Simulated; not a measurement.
Level of theory: DFT PBE, scalar-relativistic, plane waves, PAW. Settings: cutoff 420 eV, Γ-centred meshes spaced at most about 0.3 Å⁻¹ (2π included), Gaussian smearing. Spin is collinear.

All energies are static (0 K, no zero-point motion).

Task: Which of these relaxed structures of CaIrC₄N₄ is the lowest in energy?
1.
(parallel moments up to 1.3 μB)
```xyz
10
Lattice="6.5626 0.0000 0.0000 0.0000 6.5626 0.0000 0.0000 0.0000 6.5626" Properties=species:S:1:pos:R:3 pbc="T T T"
Ca    0.0000    0.0000    0.0000
Ir    3.2813    3.2813    3.2813
C     1.4409    1.4409    1.4409
C     1.4409    5.1218    5.1218
C     5.1218    1.4409    5.1218
C     5.1218    5.1218    1.4409
N     2.1191    2.1191    2.1191
N     2.1191    4.4435    4.4435
N     4.4435    2.1191    4.4435
N     4.4435    4.4435    2.1191
```

2.
(parallel moments up to 0.8 μB)
```xyz
10
Lattice="6.3407 0.0000 0.0000 0.0000 6.3407 0.0000 0.0000 0.0000 6.3407" Properties=species:S:1:pos:R:3 pbc="T T T"
Ca    3.1704    3.1704    3.1704
Ir    0.0000    0.0000    0.0000
C     1.1371    1.1371    1.1371
C     1.1371    5.2036    5.2036
C     5.2036    1.1371    5.2036
C     5.2036    5.2036    1.1371
N     1.8170    1.8170    1.8170
N     1.8170    4.5237    4.5237
N     4.5237    1.8170    4.5237
N     4.5237    4.5237    1.8170
```

3.
(parallel moments up to 0.5 μB)
```xyz
10
Lattice="7.8220 0.0000 0.0000 0.0000 7.8220 0.0000 0.0000 0.0000 6.5759" Properties=species:S:1:pos:R:3 pbc="T T T"
Ca    3.9110    3.9110    0.0000
Ir    0.0000    0.0000    0.0000
C     1.4145    6.4075    0.0000
C     6.4075    1.4145    0.0000
C     1.4145    1.4145    0.0000
C     6.4075    6.4075    0.0000
N     2.2426    5.5794    0.0000
N     5.5794    2.2426    0.0000
N     2.2426    2.2426    0.0000
N     5.5794    5.5794    0.0000
```

Result: 3. The next of these, cell 2, lies 131 meV/atom higher. Forms: cell 3 P4/mmm; cell 2 P-43m; cell 1 P-43m. All come from invented guesses. Shaken at random and relaxed again, cell 1 came back. Even the lowest of the cells shown lies +0.03 eV/atom against the elements.

No dispersion correction is applied, so the spacing and binding between layers, chains or molecules are poorly described (P4/mmm), and this can change margins and order among such cells. These runs have no spin–orbit coupling, which can matter for Ir. Another magnetic order may lie lower. Cells without such a test can be saddle points. Some structure types and database cells were kept out of the candidates from the start, so a known form may be missing.
